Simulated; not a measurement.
## Vibrational response of Ga2AsN

The calculation used DFT PBEsol, scalar-relativistic, plane waves, PAW. Settings: 420 eV plane-wave cutoff, Γ-centred 12×12×12 mesh, Fermi-Dirac smearing of 0.15 eV. No spin polarisation. Phonons by linear response, acoustic sum rule imposed.

The cell, relaxed at this level:
```
CELL_PARAMETERS angstrom
1.78616 1.03124 6.02359
-1.78616 1.03124 6.02359
0.00000 -2.06248 6.02359
ATOMIC_POSITIONS crystal
Ga 0.98307 0.98307 0.98307
Ga 0.51369 0.51369 0.51369
As 0.37780 0.37780 0.37780
N 0.87544 0.87544 0.87544
```

The cell was built by swapping an element in a database structure (itself possibly hypothetical) and relaxing; it need not be the stable form of this composition. In a metal, frequencies and elastic constants depend on the k mesh and the smearing, soft modes and shear constants most.

**Question.** Is this structure stable against zone-centre distortions?

**Answer.** Yes, at Γ: no optical mode is imaginary. Strains and other wave vectors aren't tested by this run.

**Question.** List the optical modes at Γ (i marks imaginary ones).

**Answer.**
```
frequency (meV) degeneracy
            9.8           2
           28.6           1
           33.5           2
           34.0           1
           42.1           2
           68.6           1
```

Cost: 1 run of about 14 core-minutes, on Intel Xeon 6975P-C (Granite Rapids) (shared hosts).